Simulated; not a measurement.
Computed with DFT PBE, scalar-relativistic, plane waves, PAW. Settings: cutoff 420 eV, Γ-centred meshes spaced at most about 0.3 Å⁻¹, and about 0.25 Å⁻¹ or finer for metals (2π included), Gaussian smearing. No spin polarisation.

These are static total energies at zero pressure.

Two relaxed structures of TaF:

1.

```
CELL_PARAMETERS angstrom
1.44521 0.83439 8.70698
-1.44521 0.83439 8.70698
0.00000 -1.66879 8.70698
ATOMIC_POSITIONS crystal
Ta 0.78441 0.78441 0.78441
Ta 0.21560 0.21560 0.21560
F 0.39449 0.39449 0.39449
F 0.60551 0.60551 0.60551
```

2.

```
CELL_PARAMETERS angstrom
2.44680 -1.52957 0.00000
2.44680 1.52957 0.00000
-1.57975 0.00000 8.50133
ATOMIC_POSITIONS crystal
Ta 0.82287 0.82287 0.14011
Ta 0.17713 0.17713 0.85989
F 0.21913 0.21913 0.31031
F 0.78087 0.78087 0.68969
```

Question: Which placement of the atoms is lower in energy, and by how much?

Answer: Cell 2 is lower, by 92 meV/atom. The two share one framework of sites and differ in which element sits where. Cell 1 has space group R-3m (No. 166), 15.7 Å³/atom and no gap on its mesh; cell 2 has space group C2/m (No. 12), 15.9 Å³/atom and no gap. Counting F atoms around Ta (those within 1.25 times the shortest such distance or 1.15 times the sum of covalent radii, 1.27 where that leaves under three), cell 1 and cell 2 both have Ta 3. In cell 1, Ta is surrounded by 3 F at 2.23 Å and 9 Ta at 2.89–3.05 Å; F has 3 Ta at 2.23 Å. In cell 2, Ta is surrounded by 3 F at 2.21–2.24 Å, 6 Ta at 2.84–2.89 Å and 3 Ta at 3.06–3.23 Å; F has 3 Ta at 2.21–2.24 Å. Both come from invented guesses.

These runs have no spin–orbit coupling, which can matter for Ta. Cells relaxed within their symmetry can be saddle points.
